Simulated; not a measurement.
# Te on Sc(0001): change of the work function, part 5 of 6

How does Te on the hcp site change the work function of Sc(0001) as the layer fills?

Plane-wave DFT, PBE, built-in PAW (the session's first sound run).

So far, work function, upper face (eV): step 2 (the clean slab) 3.59; step 5 (adsorbate added, k-mesh 5×5×1, coverage 0.5 ML) 4.51; step 6 (adsorbate added, k-mesh 10×10×1, coverage 1 ML) 4.42; step 8 (the slab at 0.25 ML, atoms frozen) 4.25; step 9 (the substrate of the 0.25 ML cell alone) 3.58.

### 10. The adsorbate layer of the 0.25 ML cell alone

System of this step: Te/Sc(0001), adsorbate layer alone, atoms held. The cell holds 1 atom: 1 Te. Cell: a = 6.620 Å, b = 6.620 Å, c = 28.375 Å, α = 90.0°, β = 90.0°, γ = 60.0°. Vacuum lies along c.

The third part; a free layer of atoms may carry a moment, so spin is on.

Input file input.yaml:

```yaml
crystal:
  lattice:
    - [6.62, 0.0, 0.0]
    - [3.31, 5.733088173, 0.0]
    - [0.0, 0.0, 28.374583645]
  atoms:
    - { symbol: Te, position: [0.3333333333, 0.3333333333, 0.6682256101], spin: 1.0 }
magnetization:
  spin_polarized: true
kpoints:
  mp_grid: { grid: [5, 5, 1] }
hamiltonian:
  xc: pbe
scf:
  occupations: { method: fermi_dirac, width: 0.1 }
  convergence: { dr2_threshold: 1.0e-08 }
efield:
  axis: 3
  dipole_correction: true
  ramp_position: 0.97
  ramp_width: 0.06
output:
  write_potential: true
  write_density: true
  volumetric_format: npy
```

Launch:

```console
> dft run input.yaml --threads 4 --pin off --max-ram 12288MiB --backend cpu --events-out ev --progress --plain --runs-dir out
```

Numbers of over 12 decimals in the logs are rounded to 6 here.

The log of the run:

```text
[...]
Crystal: 1 atoms, lattice volume = 1076.902 Å³
Basis set: ecut = 420 eV, 20975 PW (Γ)
Bands: 13, of which v1, the nominal top of the filled ones, is band 8 counted from 1 (7 counted from 0)
Symmetry: 12 space group operations
k-points: 5 of 25
[...]
Starting moments: Σ|m| = 1 μB on 1 of 1 site
[...]
SCF iter   2: F=—  HF=-6977.484186 eV  |F-HF|=—  |Δ(HF+E_count)|=   2.63e-1  Δρ=1.40e-3 (↑1.40e-3 ↓1.33e-3)  dr2=4.39e-4  dr2_m=1.83e-2  M=1.999 μB ∫|m|=1.999 μB  β_m=1.00  ethr=1.77e-7  p=0.000 e·Å  D=2.17e-8 V/Å  ΔV_dip=-0.00 eV  dr2_dipole=1.11e-13  V_vac-E_F(+/−)=5.51/5.51 eV  ⟨swp⟩=4.9  Hψ=408  notcnv=0  κ⁻¹=1.0e0(r=1)
[...]
spin=Collinear: Resta preconditioning applied to the charge; magnetization (m = ρ↑ − ρ↓) channel mixes plain (no charge-response kernel on spin).
SCF iter   3: F=—  HF=-6977.593153 eV  |F-HF|=—  |Δ(HF+E_count)|=   1.09e-1  Δρ=1.86e-4 (↑1.67e-4 ↓1.86e-4)  dr2=1.35e-3  dr2_m=1.49e-4  M=2.000 μB ∫|m|=2.000 μB  β_m=1.00  ethr=1.77e-7  p=-0.000 e·Å  D=-2.09e-9 V/Å  ΔV_dip=0.00 eV  dr2_dipole=2.52e-13  V_vac-E_F(+/−)=5.32/5.32 eV  ⟨swp⟩=3.4  Hψ=319  notcnv=0  κ⁻¹=5.5e-2(r=2)
[...]
SCF iter  25: F=—  HF=-6977.653563 eV  |F-HF|=—  |Δ(HF+E_count)|=   3.09e-3  Δρ=3.82e-4 (↑8.48e-5 ↓3.82e-4)  dr2=1.44e-3  dr2_m=5.36e-4  M=2.000 μB ∫|m|=2.000 μB  β_m=1.20  ethr=1.77e-7  p=0.000 e·Å  D=5.81e-7 V/Å  ΔV_dip=-0.00 eV  dr2_dipole=3.70e-12  V_vac-E_F(+/−)=5.21/5.21 eV  ⟨swp⟩=3.0  Hψ=268  notcnv=0
[...]
spin-set hold released at iteration 25 (site moments' squared step at or under half its running peak, from the soft ceiling on): the magnetisation degrees of freedom join the quasi-Newton model from the next iteration; the mixer history was flushed
SCF iter  26: F=—  HF=-6977.657208 eV  |F-HF|=—  |Δ(HF+E_count)|=   3.64e-3  Δρ=5.83e-4 (↑8.64e-5 ↓5.83e-4)  dr2=7.35e-3  dr2_m=6.11e-4  M=2.000 μB ∫|m|=2.000 μB  β_m=1.20  ethr=1.77e-7  p=0.000 e·Å  D=2.93e-7 V/Å  ΔV_dip=-0.00 eV  dr2_dipole=2.44e-12  V_vac-E_F(+/−)=5.21/5.21 eV  ⟨swp⟩=3.0  Hψ=260  notcnv=0  κ⁻¹=1.0e0(r=1)
density mixer auto → broyden: no gap read (density of states about μ 1.57 of a free-electron gas's, 54 screened modes)
SCF iter  27: F=—  HF=-6977.654567 eV  |F-HF|=—  |Δ(HF+E_count)|=   2.64e-3  Δρ=5.21e-4 (↑9.40e-6 ↓5.21e-4)  dr2=4.30e-3  dr2_m=6.81e-4  M=2.000 μB ∫|m|=2.000 μB  β_m=1.20  ethr=1.77e-7  p=0.000 e·Å  D=4.75e-7 V/Å  ΔV_dip=-0.00 eV  dr2_dipole=1.95e-12  V_vac-E_F(+/−)=5.20/5.20 eV  ⟨swp⟩=3.0  Hψ=260  notcnv=0  κ⁻¹=1.7e-3(r=2)
[...]
SCF iter  34: F=-6977.657837 eV  HF=-6977.657837 eV  |F-HF|=9.82e-11  |Δ(HF+E_count)|=   5.05e-9  Δρ=1.23e-7 (↑5.55e-8 ↓1.23e-7)  dr2=2.50e-10  dr2_m=3.36e-11  M=2.000 μB ∫|m|=2.000 μB  ethr=2.96e-11  p=-0.000 e·Å  D=-1.81e-8 V/Å  ΔV_dip=0.00 eV  dr2_dipole=5.63e-17  V_vac-E_F(+/−)=5.28/5.28 eV  ⟨swp⟩=3.8  Hψ=367  notcnv=0
SCF 1 converged in 34 iterations: F = -6977.657837 eV  dr2 = 2.50e-10
[...]
this state was not tested for a lower state beside it, because the mixer in use, unlike msr1, does not test its closes by its own steps (another_mixer; see scf.mixing.algorithm and scf.lower_state_search)
SCF converged after 34 iterations
Magnetization: 2.0000 μB (9.0000 up, 7.0000 down)
Absolute magnetization: 2.0045 μB (∫|ρ↑−ρ↓|, with the PAW one-centre terms)
[...]
Per-site moments (μB) at R_I (Å): [(1.980790, 2.730750)]
Free energy (F): -6977.657837 eV
[...]
Internal energy: -6977.472298 eV  (E = F + TS)
E sigma→0 (E₀):  -6977.565068 eV
Entropy (-TS):   -0.185539 eV (-185.539 meV/atom)
Fermi energy:    -4.854977 eV
Dipole field:    D = -0.000000 V/Å  (p = -0.000000 e·Å, saw-weighted, corrected)
Work function:   Φ+ = 5.2759 eV   Φ− = 5.2759 eV
[...]
--- Band table (eV; the first three rows and the last of 10) ---
  k-point 0 ↑: bands = [... 4 lower, -41.2162, -15.1920, -6.0898, -5.9852, -5.9852, -0.8985, 0.1902, 0.4200, ... 1 higher]
  k-point 1 ↑: bands = [... 4 lower, -41.2162, -15.1908, -6.0837, -6.0269, -5.9947, -0.6353, 0.3207, 0.6081, ... 1 higher]
  k-point 2 ↑: bands = [... 4 lower, -41.2162, -15.1889, -6.0912, -6.0737, -6.0100, -0.0145, 0.6484, 0.8833, ... 1 higher]
  k-point 4 ↓: bands = [... 4 lower, -41.0279, -13.9547, -4.8537, -4.7855, -4.7650, 0.8073, 1.0967, 1.1849, ... 1 higher]
```

The job ended after 14 s (4 threads of Arm Neoverse V1, shared host; peak memory 1.2 GiB; 52 s of CPU time).

Numbers from this step:

- energy at zero smearing: -6977.5651 eV
- total moment: 2.000 μB
- site moments: 1.981 μB
- work function, upper face: 5.276 eV
- dipole along the normal: -1.34e-7 e·Å

Site moment by atom:

| atom | site moment (μB) |
| --- | --- |
| Te1 | 1.98 |

The free layer carries a moment of 2.0 μB a cell.

### 11. Density difference at 0.25 ML

This step: plane-wave DFT, PBE, built-in PAW; density difference on adsorption.

The densities of the parts are taken from that of the whole and averaged over planes; the first moment of what is left gives the step in the potential.

This step gave:

```
largest charge moved                 : -0.002684 e/Å²
potential step from the moved charge : 0.6653 eV
```

The electron density difference oscillates, so the rows of the table below give means over windows of 1 Å about each position, cut where the curve ends. Its maxima inside the range that stand out by 2 % of the span (Å: e/Å³): 14.2: 4.0e-4, 16.7: 0.00385, 18.0: 0.00350, 19.7: 0.00136. Its minima: 12.6: -2.3e-4, 15.7: -0.00132, 17.3: -0.00631, 19.1: -4.7e-4.

Planar mean, whole system less its parts. The electron density difference by z; means over each step:

| z (Å) | electron density difference (e/Å³) |
| --- | --- |
| 5 | 6.3e-7 |
| 6 | 2.9e-6 |
| 7 | 4.0e-6 |
| 8 | -4.2e-6 |
| 9 | -2.6e-5 |
| 10 | 5.4e-5 |
| 11 | 2.0e-5 |
| 12 | -4.6e-5 |
| 13 | -2.7e-5 |
| 14 | 2.3e-4 |
| 15 | -5.6e-4 |
| 16 | -6.3e-4 |
| 17 | -0.00136 |
| 18 | 0.00167 |
| 19 | 2.1e-4 |
| 20 | 6.6e-4 |
| 21 | -1.4e-4 |
| 22 | -3.7e-5 |
| 23 | -4.9e-6 |
| 24 | -5.5e-7 |

The electrons moved below z oscillates, so the rows of the table below give means over windows of 1 Å about each position, cut where the curve ends. Its maxima inside the range that stand out by 2 % of the span (Å: e/Å²): 12.0: 7.0e-5, 14.5: 2.1e-4, 16.8: 1.8e-4, 18.8: -4.2e-4, 20.2: 2.0e-4. Its minima: 13.0: -7.9e-5, 16.3: -0.00112, 17.6: -0.00268, 19.2: -5.6e-4.

Planar mean, whole system less its parts. Electrons moved below z against z; means over each step:

| z (Å) | electrons moved below z (e/Å²) |
| --- | --- |
| 4 | 6.1e-8 |
| 5 | 4.0e-7 |
| 6 | 2.1e-6 |
| 7 | 6.5e-6 |
| 8 | 3.3e-6 |
| 9 | -1.1e-5 |
| 10 | 4.0e-6 |
| 11 | 5.1e-5 |
| 12 | 4.9e-5 |
| 13 | -5.2e-5 |
| 14 | 1.0e-4 |
| 15 | -3.4e-5 |
| 16 | -9.0e-4 |
| 17 | -8.8e-4 |
| 18 | -0.00169 |
| 19 | -4.9e-4 |
| 20 | 4.4e-5 |
| 21 | 9.7e-5 |
| 22 | 1.6e-5 |
| 23 | 1.8e-6 |
| 24 | 1.3e-7 |

### 12. A changed input: hamiltonian.dispersion = "d3bjatm"

This step: plane-wave DFT, PBE, built-in PAW, but for the change named below.

System of this step: Te/Sc(0001). The cell holds 5 atoms: 4 Sc and 1 Te. Cell: a = 3.310 Å, b = 3.310 Å, c = 28.375 Å, α = 90.0°, β = 90.0°, γ = 60.0°. Vacuum lies along c.

A run with a changed input: it repeats the earlier run at 1 ML with hamiltonian.dispersion to d3bjatm.

input.yaml, the sections that differ from step 10:

```yaml
crystal:
  lattice:
    - [3.31, 0.0, 0.0]
    - [1.655, 2.8665440865, 0.0]
    - [0.0, 0.0, 28.374583645]
  atoms:
    - { symbol: Sc, position: [0.6666666667, 0.6666666667, 0.3171852709] }
    - { symbol: Sc, position: [0.0, 0.0, 0.4101582651] }
    - { symbol: Sc, position: [0.6666666667, 0.6666666667, 0.5024622223] }
    - { symbol: Sc, position: [0.0, 0.0, 0.5908673128] }
    - { symbol: Te, position: [0.6666666667, 0.6666666667, 0.6828147291] }
kpoints:
  mp_grid: { grid: [10, 10, 1] }
hamiltonian:
  xc: pbe
  dispersion: d3bjatm
relax:
  f_tol: 0.02
  max_steps: 60
  constraints: [{ sites: [0, 1] }]
output:
  bader: true
  write_potential: true
  write_density: true
  volumetric_format: npy
# scf, efield: as in step 10
# magnetization: removed
```

The log of the run:

```text
[...]
Crystal: 5 atoms, lattice volume = 269.225 Å³
Basis set: ecut = 420 eV, 5351 PW (Γ), exchange–correlation on 48×48×384 points (8 copies of the dense FFT grid, shifted against one another)
Bands: 36, of which v1, the nominal top of the filled ones, is band 30 counted from 1 (29 counted from 0)
Symmetry: 6 space group operations
[...]
k-points: 14 of 100 (time reversal used)
[...]
SCF iter   1: F=—  HF=-15524.868514 eV  |F-HF|=—  |Δ(HF+E_count)|=         —  Δρ=7.21e-3  dr2=4.14e0  ethr=1.77e-3  p=-0.049 e·Å  D=-3.26e-2 V/Å  ΔV_dip=0.93 eV  dr2_dipole=1.69e0  V_vac-E_F(+/−)=4.38/3.45 eV  ⟨swp⟩=8.2  Hψ=2189  notcnv=0
[...]
SCF iter  10: F=-15524.814266 eV  HF=-15524.814266 eV  |F-HF|=6.62e-10  |Δ(HF+E_count)|=   2.34e-8  Δρ=5.14e-7  dr2=2.50e-9  ethr=1.67e-11  p=-0.036 e·Å  D=-2.45e-2 V/Å  ΔV_dip=0.70 eV  dr2_dipole=3.94e-11  V_vac-E_F(+/−)=4.34/3.65 eV  ⟨swp⟩=9.6  Hψ=3317  notcnv=0
SCF 1 converged in 10 iterations: F = -15524.814266 eV  dr2 = 2.50e-9
[...]
relax step   1: F+E_penalty+E_count = -15524.81426595 eV  Δ(F+E_penalty+E_count) = +0.000e0 eV  max|allowed force component| = 9.207e-1 eV/Å  Δτ_max = 0.0000 Å  (10 SCF iters, accepted)
[...]
SCF iter   1: F=—  HF=-15525.076093 eV  |F-HF|=—  |Δ(HF+E_count)|=         —  Δρ=7.95e-3  dr2=2.72e0  ethr=3.10e-3  p=-0.036 e·Å  D=-2.45e-2 V/Å  ΔV_dip=0.70 eV  dr2_dipole=6.37e-1  V_vac-E_F(+/−)=4.35/3.66 eV  ⟨swp⟩=4.9  Hψ=1353  notcnv=0
[...]
SCF iter  10: F=-15524.981595 eV  HF=-15524.981595 eV  |F-HF|=3.78e-9  |Δ(HF+E_count)|=   2.63e-8  Δρ=5.38e-7  dr2=1.23e-9  ethr=1.67e-11  p=-0.040 e·Å  D=-2.69e-2 V/Å  ΔV_dip=0.76 eV  dr2_dipole=2.51e-11  V_vac-E_F(+/−)=4.42/3.65 eV  ⟨swp⟩=8.9  Hψ=3134  notcnv=0
SCF 2 converged in 10 iterations: F = -15524.981595 eV  dr2 = 1.23e-9
relax step   2: F+E_penalty+E_count = -15524.98159518 eV  Δ(F+E_penalty+E_count) = -1.673e-1 eV  max|allowed force component| = 1.368e-1 eV/Å  Δτ_max = 0.1947 Å  (10 SCF iters, accepted)
[...]
SCF iter  10: F=-15524.995868 eV  HF=-15524.995868 eV  |F-HF|=2.62e-9  |Δ(HF+E_count)|=   4.98e-9  Δρ=4.86e-7  dr2=1.74e-9  ethr=1.67e-11  p=-0.043 e·Å  D=-2.86e-2 V/Å  ΔV_dip=0.81 eV  dr2_dipole=1.10e-10  V_vac-E_F(+/−)=4.46/3.65 eV  ⟨swp⟩=8.3  Hψ=2875  notcnv=0
SCF 3 converged in 10 iterations: F = -15524.995868 eV  dr2 = 1.74e-9
relax step   3: F+E_penalty+E_count = -15524.99586848 eV  Δ(F+E_penalty+E_count) = -1.427e-2 eV  max|allowed force component| = 6.995e-2 eV/Å  Δτ_max = 0.1941 Å  (10 SCF iters, accepted)
[...]
relax step   4: F+E_penalty+E_count = -15524.99667219 eV  Δ(F+E_penalty+E_count) = -8.037e-4 eV  max|allowed force component| = 2.001e-2 eV/Å  Δτ_max = 0.0206 Å  (8 SCF iters, accepted)
SCF iter   1: F=—  HF=-15524.996823 eV  |F-HF|=—  |Δ(HF+E_count)|=         —  Δρ=3.41e-4  dr2=5.66e-3  ethr=2.23e-4  p=-0.042 e·Å  D=-2.80e-2 V/Å  ΔV_dip=0.80 eV  dr2_dipole=8.45e-4  V_vac-E_F(+/−)=4.45/3.65 eV  ⟨swp⟩=1.3  Hψ=733  notcnv=0
[...]
SCF iter   7: F=-15524.996720 eV  HF=-15524.996720 eV  |F-HF|=4.04e-9  |Δ(HF+E_count)|=   1.05e-8  Δρ=4.95e-7  dr2=1.29e-9  ethr=1.67e-11  p=-0.042 e·Å  D=-2.80e-2 V/Å  ΔV_dip=0.80 eV  dr2_dipole=9.04e-11  V_vac-E_F(+/−)=4.45/3.65 eV  ⟨swp⟩=8.9  Hψ=3087  notcnv=0
SCF 5 converged in 7 iterations: F = -15524.996720 eV  dr2 = 1.29e-9
relax step   5: F+E_penalty+E_count = -15524.99672001 eV  Δ(F+E_penalty+E_count) = -4.782e-5 eV  max|allowed force component| = 1.511e-3 eV/Å  Δτ_max = 0.0060 Å  (7 SCF iters, accepted)
[...]
SCF converged after 7 iterations
Free energy (F): -15524.996720 eV
[...]
Internal energy: -15524.701203 eV  (E = F + TS)
E sigma→0 (E₀):  -15524.848961 eV
Entropy (-TS):   -0.295517 eV (-59.103 meV/atom)
Fermi energy:    2.498117 eV
Dipole field:    D = -0.028026 V/Å  (p = -0.041698 e·Å, saw-weighted, corrected)
Work function:   Φ+ = 4.4491 eV   Φ− = 3.6539 eV
[...]
--- Forces (eV/Å), atoms counted from 1 ---
  atom   1  Sc     0.00000000     0.00000000     0.31923509
  atom   2  Sc    -0.00000000    -0.00000000    -0.31865853
  atom   3  Sc    -0.00000000     0.00000000    -0.00103279
  atom   4  Sc     0.00000000    -0.00000000     0.00151100
  atom   5  Te    -0.00000000     0.00000000    -0.00104764
  max |Σ_I F_I| component: 7.14e-6 eV/Å
--- Band table (eV; the first three rows and the last of 14) ---
  k-point 0: bands = [... 26 lower, 1.2009, 2.5914, 3.1431, 3.5074, 3.6967, 3.6967, 3.8705, 3.8705, ... 2 higher]
  k-point 1: bands = [... 26 lower, 1.3417, 2.6047, 2.9462, 3.2178, 3.5222, 3.6671, 3.7365, 3.9099, ... 2 higher]
  k-point 2: bands = [... 26 lower, 1.4517, 1.6942, 2.5185, 2.8435, 3.2177, 3.3349, 3.5201, 3.5259, ... 2 higher]
  k-point 13: bands = [... 26 lower, 1.8318, 1.9543, 2.0291, 2.1571, 2.4317, 2.6200, 2.8695, 3.0805, ... 2 higher]
--- Relaxed structure (5 steps of the walk, 5 accepted, 0 SCFs on fresh bases) ---
  F+E_penalty+E_count = -15524.99672001 eV   max|allowed force component| = 1.511e-3 eV/Å
  atoms:
    - { symbol: Sc, position: [0.666667, 0.666667, 0.3171852709] }
    - { symbol: Sc, position: [-2.22044604937956e-17, -2.22044604937956e-17, 0.410158] }
    - { symbol: Sc, position: [0.666667, 0.666667, 0.499377] }
    - { symbol: Sc, position: [-2.3532114844170018e-17, -2.22044604937956e-17, 0.589659] }
    - { symbol: Te, position: [0.666667, 0.666667, 0.669993] }
--- Bader charges: 5 sites ---
  site symbol  charge [e]  shift [e] shared [e]
     0     Sc     -0.1036     0.0000    -0.1482
     1     Sc      0.3488     0.0000     0.1561
     2     Sc      0.2281     0.0000     0.0058
     3     Sc      0.6146     0.0002     0.5779
     4     Te     -0.5916     0.0002    -0.5916
  maxima off the nuclei: 3, with 0.4963 electrons
[...]
charge, to which what the maxima have on the atom's side is counted
  estimated error of the sums over rays = 7.0e-4 e
```

Elapsed: 26 s, on 4 threads; peak memory 0.7 GiB.

The steps of the relaxation:

| step | energy less that of the first step (eV) | largest force component (eV/Å) |
| --- | --- | --- |
| 1 | 0.0000 | 0.9207 |
| 2 | -0.1673 | 0.1368 |
| 3 | -0.1816 | 0.0699 |
| 4 | -0.1824 | 0.0200 |
| 5 | -0.1825 | 0.0015 |

The run keeps the 6 symmetry operations that it works with, so distortions that break them were not tested.

The atoms that moved most (Å):

| atom | dx | dy | dz | length |
| --- | --- | --- | --- | --- |
| Te5 | 0.000 | 0.000 | -0.364 | 0.364 |
| Sc3 | 0.000 | 0.000 | -0.088 | 0.088 |
| Sc4 | 0.000 | 0.000 | -0.034 | 0.034 |

Final coordinates:

```
Sc Te
1.0
     3.31000    0.00000    0.00000
     1.65500    2.86654    0.00000
     0.00000    0.00000   28.37458
Sc Te
4 1
Direct
  0.66667 0.66667 0.31719
  0.00000 0.00000 0.41016
  0.66667 0.66667 0.49938
  0.00000 0.00000 0.58966
  0.66667 0.66667 0.66999
```

This step gave:

```yaml
energy_at_zero_smearing: -15524.8490 eV
work_function_upper_face: 4.449 eV
work_function_lower_face: 3.654 eV
dipole_along_the_normal: -0.04170 e·Å
step_between_the_vacuum_levels: 0.7952 eV
```

| quantity | this run | earlier run | difference |
| --- | --- | --- | --- |
| work function, upper face (eV) | 4.449 | 4.421 | 0.029 |
| work function, lower face (eV) | 3.654 | 3.652 | 0.0020 |
| dipole along the normal (e·Å) | -0.04170 | -0.04030 | -0.0014 |

What moves beyond 0.01 in its unit (for the dipole 0.5 % and 5e-5 e·Å): dipole along the normal (-0.00139 e·Å) and work function, upper face (+0.0286 eV).

[end of part 5 of 6]

[Logs are printed without paths, hosts, clocks, repeated set-up lines and the standing remarks that a program may print on its own settings, such as how far it seeks lower states.]

[Hosts, paths, dates, database ids (printed as entryN), source tags and the programs' standing remarks are cut or masked in the printed files.]

[Maps of the electrostatic potential energy from the program leave out the sawtooth potential of an applied field or a dipole correction, so their vacuum need not be flat; planar profiles and work functions include it.]
